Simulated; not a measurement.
Method: DFT PBE, scalar-relativistic, plane waves, PAW. Settings: cutoff 420 eV, Γ-centred meshes spaced at most about 0.3 Å⁻¹, and about 0.25 Å⁻¹ or finer for metals (2π included), Gaussian smearing. No spin polarisation.

Each guess is relaxed in cell and atoms at zero pressure, on a coarse mesh first where it starts far from rest and then on a converged one. The steps can't lower the symmetry of the start, but it can rise. Energies are static (0 K, no zero-point motion).

Two unrelaxed guesses for Hf2BeCN2:

Guess 1.

```
Hf Be C N
1.0
    -1.79442    1.79442    5.35777
     1.79442   -1.79442    5.35777
     1.79442    1.79442   -5.35777
Hf Be C N
2 1 1 2
Direct
  0.25000 0.75000 0.50000
  0.75000 0.25000 0.50000
  0.00000 0.00000 0.00000
  0.50000 0.50000 0.00000
  0.64413 0.64413 0.00000
  0.35587 0.35587 0.00000
```

Guess 2.

```
Hf Be C N
1.0
     3.45145    0.00000    0.00000
     0.00000    3.45145    0.00000
     0.00000    0.00000    6.10271
Hf Be C N
2 1 1 2
Direct
  0.00000 0.00000 0.24252
  0.00000 0.00000 0.75748
  0.50000 0.50000 0.00000
  0.50000 0.50000 0.50000
  0.00000 0.50000 0.00000
  0.50000 0.00000 0.00000
```

Question: Which guess leads to the lower structure, and by how much?

Answer: Guess 2 ends lower, by 0.36 eV/atom. Guess 1: I4/mmm at 11.5 Å³/atom → I4/mmm at 11.1 Å³/atom; Guess 2: P4/mmm at 12.1 Å³/atom → P4/mmm at 11.0 Å³/atom. Counting C or N atoms around Be and Hf (for each partner element, those within 1.25 times its shortest distance or 1.15 times the sum of covalent radii, where it is the nearest in units of that sum or under 1.3; a plus sign parts groups by distance over the sum of covalent radii), the end of guess 1 has Hf 4+4, Be 2 and the end of guess 2 has Hf 4+4, Be 4. End of guess 1. Conventional cell: a = 4.598 Å, c = 6.306 Å. Hf has 4 N at 2.31 Å, 4 Be at 2.79 Å, 4 C at 2.79 Å and 6 Hf at 3.15–3.25 Å; Be has 2 N at 1.81 Å and 8 Hf at 2.79 Å; C is surrounded by 2 N at 1.35 Å; N has 1 C at 1.35 Å, 1 Be at 1.81 Å and 4 Hf at 2.31 Å. End of guess 2. Conventional cell: a = 3.405 Å, c = 5.683 Å. Hf is surrounded by 4 N at 2.22 Å, 4 Be at 2.79 Å, 4 C at 2.80 Å and 2 Hf at 2.84–2.85 Å; around Be lie 4 N at 1.70 Å, 8 Hf at 2.79 Å and 2 C at 2.84 Å; C is surrounded by 8 Hf at 2.80 Å and 2 Be at 2.84 Å; N is surrounded by 2 Be at 1.70 Å and 4 Hf at 2.22 Å.

Ends held by symmetry can be saddle points. These runs have no spin–orbit coupling, which can matter for Hf.
